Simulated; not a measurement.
The calculation used DFT PBE, scalar-relativistic, plane waves, PAW. Cutoff 420 eV, Γ-centred meshes of about 0.25 Å⁻¹ or finer for metals and 0.3 Å⁻¹ for insulators (2π included), Gaussian smearing. Collinear spin where magnetic atoms keep a moment.

All energies are static (0 K, no zero-point motion).

Compare these two cells of CsYb₃Ta₂W, each relaxed at this level.

A. (ferromagnetic moments up to 1.0 μB)

```xyz
7
Lattice="5.1289 0.0000 0.0000 -2.5644 4.4417 0.0000 0.0000 0.0000 8.7383" Properties=species:S:1:pos:R:3 pbc="T T T"
Cs    0.0000    0.0000    4.3691
Yb    0.0000    2.9611    7.1735
Yb    0.0000    2.9611    1.5648
Yb    2.5644    1.4806    4.3691
Ta    0.0000    0.0000    0.0000
Ta    2.5644    1.4806    0.0000
W     0.0000    2.9611    4.3691
```

B. (no moments)

```xyz
7
Lattice="3.3412 -5.4013 0.0000 3.3412 5.4013 0.0000 0.0000 0.0000 7.3163" Properties=species:S:1:pos:R:3 pbc="T T T"
Cs    3.3412    0.0000    0.0000
Yb    1.6706    2.7007    3.6581
Yb    1.6706   -2.7007    3.6581
Yb    3.3412    0.0000    3.6581
Ta    0.0000    0.0000    6.0287
Ta    0.0000    0.0000    1.2876
W     0.0000    0.0000    3.6581
```

Question: Which form is favoured at zero pressure, and by what margin per atom?

Answer: They are level within the accuracy (2 meV/atom apart, with A the lower in these runs). A has space group P-6m2 (No. 187), 28.4 Å³/atom and no gap on its mesh; B has space group Cmmm (No. 65), 37.7 Å³/atom and no gap. Counting all near atoms (those within 1.25 times the shortest distance at each site; a plus sign parts nearer from farther groups; a slash parts the counts of unlike sites), A has Cs 6, Yb 6/1+7, Ta 3+6, W 8 and B has Cs 6, Yb 8/6+4, Ta 2, W 2. Their magnetic states differ too, which can make part of the margin. Even the lower one lies +1.45 eV/atom against the reference forms of the elements (uncorrected), so neither is stable at this level. Both come from trial cells of a structure search, whose lowest cell (P4/mmm, 39.8 Å³/atom) lies 165 meV/atom below the lower of the two.

For metals, differences of a few meV/atom aren't resolved. Spin–orbit coupling, which can matter for Ta and W, is left out. The 4f shell of Yb is treated without a Hubbard U. Another magnetic order may lie lower. Trial moments fell under 0.15 μB along the way in Cmmm; another start might hold them. Cells relaxed within their symmetry can be saddle points. Some structure types and database cells were kept out of the candidates from the start, so a known form may be missing.

Time and hardware: 3 of the runs behind this (PBE cell relaxation; inputs of 7 atoms) took 4 to 9.8 min of wall time each, on one thread of Intel Xeon Platinum 8259CL (Skylake/Cascade Lake). Launch command: `dft run input.yaml --threads 1 --pin off --max-ram 2560MiB --backend cpu --events-out ev --progress --plain --runs-dir out`. The hosts were shared with other jobs. The program was a development build.
